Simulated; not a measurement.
Level of theory: DFT PBE, scalar-relativistic, plane waves, PAW. Settings: cutoff 420 eV, Γ-centred meshes spaced at most about 0.3 Å⁻¹, and about 0.25 Å⁻¹ or finer for metals (2π included), Gaussian smearing. No spin polarisation.

All energies are static (0 K, no zero-point motion).

Question: Order these relaxed structures of Ge₃I by energy, lowest first, with the energy over the lowest of them.
A.

```cif
data_structure
_symmetry_space_group_name_H-M 'P6mm'
_symmetry_Int_Tables_number 183
_cell_length_a 4.5392
_cell_length_b 4.5392
_cell_length_c 7.0115
_cell_angle_alpha 90.000
_cell_angle_beta 90.000
_cell_angle_gamma 120.000
_cell_volume 125.11
loop_
_atom_site_label
_atom_site_type_symbol
_atom_site_symmetry_multiplicity
_atom_site_Wyckoff_symbol
_atom_site_fract_x
_atom_site_fract_y
_atom_site_fract_z
_atom_site_occupancy
Ge1 Ge 1 a 0.00000 0.00000 0.50245 1
Ge2 Ge 2 b 0.33333 0.66667 0.31382 1
I1 I 1 a 0.00000 0.00000 0.87748 1
```

B.

```cif
data_structure
_symmetry_space_group_name_H-M 'P-3m1'
_symmetry_Int_Tables_number 164
_cell_length_a 4.3781
_cell_length_b 4.3781
_cell_length_c 14.6912
_cell_angle_alpha 90.000
_cell_angle_beta 90.000
_cell_angle_gamma 120.000
_cell_volume 243.87
loop_
_atom_site_label
_atom_site_type_symbol
_atom_site_symmetry_multiplicity
_atom_site_Wyckoff_symbol
_atom_site_fract_x
_atom_site_fract_y
_atom_site_fract_z
_atom_site_occupancy
Ge1 Ge 2 c 0.00000 0.00000 0.09092 1
Ge2 Ge 2 d 0.33333 0.66667 0.47879 1
Ge3 Ge 2 d 0.33333 0.66667 0.94139 1
I1 I 2 d 0.33333 0.66667 0.30184 1
```

Answer: B (0 meV/atom), A (112 meV/atom). Forms: B P-3m1; A P6mm. Counting Ge atoms around I (those within 1.25 times the shortest such distance or 1.15 times the sum of covalent radii): B has I 1; A has I 1. B and A both hold Ge–Ge nets. Both come from invented guesses. Even the lowest of the cells shown lies +0.14 eV/atom against the elements.

No dispersion correction is applied, so the spacing and binding between layers, chains or molecules are poorly described (P-3m1, P6mm), and this can change margins and order among such cells. These runs have no spin–orbit coupling, which can matter for I. In P6mm an odd number of electrons in the primitive cell allows no gap without spin; a larger cell or a magnetic state could open one. Cells relaxed within their symmetry can be saddle points. Some structure types and database cells were kept out of the candidates from the start, so a known form may be missing.
